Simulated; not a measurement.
Computed with an electronic-structure code, DFT PBE, scalar-relativistic, plane waves, PAW. Settings: cutoff 420 eV, Γ-centred meshes spaced at most about 0.3 Å⁻¹, and about 0.25 Å⁻¹ or finer for metals (2π included), Gaussian smearing. Cells run with spin keep no moment; the others have no spin polarisation.

All energies are static (0 K, no zero-point motion).

Question: Order these relaxed structures of MgTi2N3 by energy, lowest first, with the energy over the lowest of them.
A.

Space group P-3m1 (No. 164). a = 3.010 Å, b = 3.010 Å, c = 7.490 Å, α = 90.00°, β = 90.00°, γ = 120.00°
```
atom  site  symmetry       x       y       z
  Mg    1b      -3m. 0.0000  0.0000  0.5000
  Ti    2d       3m. 0.3333  0.6667  0.1661
   N    2d       3m. 0.3333  0.6667  0.6809
   N    1a      -3m. 0.0000  0.0000  0.0000
```

B.

Space group Cmcm (No. 63). a = 10.525 Å, b = 6.158 Å, c = 4.264 Å, α = 90.00°, β = 90.00°, γ = 90.00°
```json
{"atom": "Mg", "site": "4c", "symmetry": "m2m", "x": "0.5000", "y": "0.8390", "z": "0.7500"}
{"atom": "Ti", "site": "8g", "symmetry": "..m", "x": "0.8331", "y": "0.8372", "z": "0.7500"}
{"atom": "N", "site": "8g", "symmetry": "..m", "x": "0.1746", "y": "0.1606", "z": "0.7500"}
{"atom": "N", "site": "4c", "symmetry": "m2m", "x": "0.5000", "y": "0.1898", "z": "0.7500"}
```

C.

Space group I4/mmm (No. 139). a = 3.021 Å, b = 3.021 Å, c = 12.720 Å, α = 90.00°, β = 90.00°, γ = 90.00°
```
atom  site  symmetry       x       y       z
  Mg    2a     4/mmm  0.0000  0.0000  0.0000
  Ti    4e       4mm  0.0000  0.0000  0.3387
   N    4e       4mm  0.5000  0.5000  0.3298
   N    2b     4/mmm  0.5000  0.5000  0.0000
```

D.

Space group P3m1 (No. 156). a = 2.979 Å, b = 2.979 Å, c = 7.728 Å, α = 90.00°, β = 90.00°, γ = 120.00°
```csv
atom,site,symmetry,x,y,z
Mg,1a,3m.,0.0000,0.0000,0.8519
Ti,1a,3m.,0.0000,0.0000,0.5051
Ti,1c,3m.,0.6667,0.3333,0.1772
N,1b,3m.,0.3333,0.6667,0.0201
N,1b,3m.,0.3333,0.6667,0.3481
N,1c,3m.,0.6667,0.3333,0.6576
```

Answer: A (0 meV/atom), C (33 meV/atom), B (47 meV/atom), D (116 meV/atom). Counting N atoms around Mg and Ti (those within 1.25 times the shortest such distance or 1.15 times the sum of covalent radii, 1.27 where that leaves under three): A has Mg 6, Ti 6; C has Mg 6, Ti 6; B has Mg 5, Ti 5; D has Mg 6, Ti 6. All come from invented guesses.

For metals, differences of a few meV/atom aren't resolved. A magnetic state wasn't ruled out in cells without spin, among them P-3m1, I4/mmm. Cells relaxed within their symmetry can be saddle points. Some types were kept out of the candidates beforehand, so the set may lack a known form.
